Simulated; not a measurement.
Theory: DFT PBE, scalar-relativistic, plane waves, PAW. Settings: cutoff 420 eV, Γ-centred meshes spaced at most about 0.3 Å⁻¹, and about 0.25 Å⁻¹ or finer for metals (2π included), Gaussian smearing. No spin polarisation.

Temperature and zero-point effects are left out.

Question: Order these relaxed structures of Sc2B3 by energy, lowest first, with the energy over the lowest of them.
1.

Space group R-3m:H (No. 166). a = 3.173 Å, b = 3.173 Å, c = 20.303 Å, α = 90.00°, β = 90.00°, γ = 120.00°
```csv
atom,site,symmetry,x,y,z
Sc,6c,3m,0.3333,0.6667,0.0790
B,3a,-3m,0.0000,0.0000,0.0000
B,6c,3m,0.0000,0.0000,0.1666
```

2.

Space group P3m1 (No. 156). a = 3.420 Å, b = 3.420 Å, c = 6.872 Å, α = 90.00°, β = 90.00°, γ = 120.00°
```csv
atom,site,symmetry,x,y,z
Sc,1b,3m.,0.3333,0.6667,0.1790
Sc,1a,3m.,0.0000,0.0000,0.5627
B,3d,.m.,0.8338,0.1662,0.9144
```

3.

Space group P-6m2 (No. 187). a = 3.931 Å, b = 3.931 Å, c = 4.735 Å, α = 90.00°, β = 90.00°, γ = 120.00°
| atom | site | symmetry | x | y | z |
| --- | --- | --- | --- | --- | --- |
| Sc | 1a | -6m2 | 0.0000 | 0.0000 | 0.0000 |
| Sc | 1d | -6m2 | 0.3333 | 0.6667 | 0.5000 |
| B | 2i | 3m. | 0.6667 | 0.3333 | 0.1780 |
| B | 1b | -6m2 | 0.0000 | 0.0000 | 0.5000 |

Answer: 1 (0 meV/atom), 2 (437 meV/atom), 3 (578 meV/atom). Counting B atoms around Sc (those within 1.25 times the shortest such distance or 1.15 times the sum of covalent radii, 1.27 where that leaves under three; a plus sign parts nearer from farther groups; a slash parts the counts of unlike sites): cell 1 has Sc 9; cell 2 has Sc 3/6; cell 3 has Sc 8/3+6. Cell 1 holds B–B nets (shortest 1.83 Å); cell 2 holds B–B nets (shortest 1.71 Å); cell 3 holds B–B pairs (shortest 1.69 Å). All come from invented guesses.

Cells relaxed within their symmetry can be saddle points. Some structure types and database cells were kept out of the candidates from the start, so a known form may be missing.
